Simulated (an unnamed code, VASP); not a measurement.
AlCu: VASP beside the unnamed code

Contents of INCAR:

```
PREC     = Accurate       # precision mode
ENCUT    = 520            # plane-wave cutoff, eV
EDIFF    = 1E-6           # SCF threshold, eV
ISMEAR   = -1             # smearing method
SIGMA    = 0.05           # smearing width, eV
LREAL    = False          # projectors in reciprocal space
LASPH    = True           # aspherical terms in the spheres
NELM     = 100            # most SCF steps
ALGO     = Normal         # electronic algorithm
ISIF     = 2              # what is computed and relaxed
LWAVE    = False          # write WAVECAR
LCHARG   = True           # write CHGCAR
GGA      = PE             # functional
LELF     = True           # ELF
LVHAR    = True         
NBANDS   = 14             # bands
```

File KPOINTS:

```
regular mesh
0
Gamma
  10 10 10
```

File POSCAR:

```
AlCu
1.0
    0.0000000000      2.2567672800      2.2567672800
    2.2567672800      0.0000000000      2.2567672800
    2.2567672800      2.2567672800      0.0000000000
Al Cu
1 1
Direct
    0.7500000000      0.7500000000      0.7500000000
    0.0000000000      0.0000000000      0.0000000000
```

File input.yaml:

```yaml
crystal:
  lattice:
    - [0.0, 2.25676728, 2.25676728]
    - [2.25676728, 0.0, 2.25676728]
    - [2.25676728, 2.25676728, 0.0]
  atoms:
    - { symbol: Al, position: [0.75, 0.75, 0.75] }
    - { symbol: Cu, position: [0.0, 0.0, 0.0] }
hamiltonian:
  xc: pbe
  pseudopotentials: { kind: paw }
kpoints:
  mp_grid: { grid: [10, 10, 10] }
scf:
  occupations: { method: fermi_dirac, width: 0.05 }
output:
  forces: true
  stress: true
  eigenvalues: true
```

Change from the starting cell: strain = 0.0.

Alike in both runs: task single point; functional PBE; k mesh 10 × 10 × 10; occupations fermi-dirac, width 0.05 eV; no spin polarisation.

|  | VASP | unnamed code |
| --- | --- | --- |
| version | VASP 6.6.1 | unnamed code |
| potentials or method | VASP PAW PBE potentials, release 64 (Al, Cu) | unnamed-code PAW |
| plane-wave cutoff (eV) | 520 | 420 |
| valence electrons in the cell | 14 | 22 |

```tsv
	VASP	unnamed code	unnamed code less VASP
gap on the k mesh at the Fermi level (eV)	none	none	-
pressure (GPa)	114.4	114.6	+0.23
```

A gap of «none» marks a metal or a gap that the smearing closes. With one functional, cell and mesh, what is left measures potentials, basis and numerics. The two sets of potentials don't hold the same shells in valence.

Caveats: the cell as given lies far from equilibrium.

Time and hardware:

- unnamed code: 1.1 s of wall time on 2 threads of an Arm Neoverse V2, started by `dft run input.yaml --threads 2 --pin off --max-ram 5632MiB --backend cpu --events-out ev --progress --plain --runs-dir out`.

Each run was timed once on a shared host, so it is rough. A time includes anything else that the run computed. The unnamed code was a development build.
